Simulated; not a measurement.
Theory: DFT PBE, scalar-relativistic, plane waves, PAW. All cells share a 420 eV cutoff and Γ-centred k meshes spaced at most about 0.3 Å⁻¹ (about 0.25 or finer for metals, 2π included). No spin polarisation.

All energies are static (0 K, no zero-point motion).

Question: Order these relaxed structures of GaBiSe3 by energy, lowest first, with the energy over the lowest of them.
A.

```
CELL_PARAMETERS angstrom
1.97933 1.14277 10.30099
-1.97933 1.14277 10.30099
0.00000 -2.28554 10.30099
ATOMIC_POSITIONS crystal
Ga 0.81606 0.81606 0.81606
Bi 0.60426 0.60426 0.60426
Se 0.44403 0.44403 0.44403
Se 0.20417 0.20417 0.20417
Se 0.99168 0.99168 0.99168
```

B.

```
CELL_PARAMETERS angstrom
4.19685 0.00000 0.00000
0.00000 3.80476 5.10204
0.00000 -3.80476 5.10204
ATOMIC_POSITIONS crystal
Ga 0.00000 0.97452 0.97452
Bi 0.50000 0.38226 0.38226
Se 0.00000 0.57942 0.06434
Se 0.00000 0.06434 0.57942
Se 0.50000 0.10746 0.10746
```

C.

```
CELL_PARAMETERS angstrom
8.93151 -2.04620 0.00000
8.93151 2.04620 0.00000
-1.54226 0.00000 7.93783
ATOMIC_POSITIONS crystal
Ga 0.09554 0.09554 0.81141
Ga 0.90446 0.90446 0.18859
Bi 0.34444 0.34444 0.69110
Bi 0.65556 0.65556 0.30890
Se 0.18489 0.18489 0.08009
Se 0.51865 0.51865 0.74781
Se 0.17884 0.17884 0.59360
Se 0.81511 0.81511 0.91992
Se 0.48135 0.48135 0.25219
Se 0.82116 0.82116 0.40640
```

D.

```
CELL_PARAMETERS angstrom
2.03525 1.17505 10.39895
-2.03525 1.17505 10.39895
0.00000 -2.35010 10.39895
ATOMIC_POSITIONS crystal
Ga 0.46795 0.46795 0.46795
Bi 0.27081 0.27081 0.27081
Se 0.54377 0.54377 0.54377
Se 0.76819 0.76819 0.76819
Se 0.98998 0.98998 0.98998
```

Answer: D (0 meV/atom), C (13 meV/atom), A (55 meV/atom), B (76 meV/atom). Forms: D R3m; C C2/m; A R3m; B Amm2. Counting Se atoms around Bi and Ga (those within 1.25 times the shortest such distance or 1.15 times the sum of covalent radii; a plus sign parts nearer from farther groups): D has Ga 4, Bi 6; C has Ga 4, Bi 6; A has Ga 3+3, Bi 6; B has Ga 4, Bi 5. All come from invented guesses. The lowest form computed isn't among them: it has space group Pm (No. 6), 33.3 Å³/atom and lies 19 meV/atom below the best shown.

For metals, differences of a few meV/atom aren't resolved. No dispersion correction is applied, so the spacing and binding between layers, chains or molecules are poorly described (R3m at 29.8 Å³/atom, R3m at 28.0 Å³/atom), and this can change margins and order among such cells. These runs have no spin–orbit coupling, which can matter for Bi. Cells relaxed within their symmetry can be saddle points. Some candidate types were left out of the draw beforehand, so a known form may be missing.
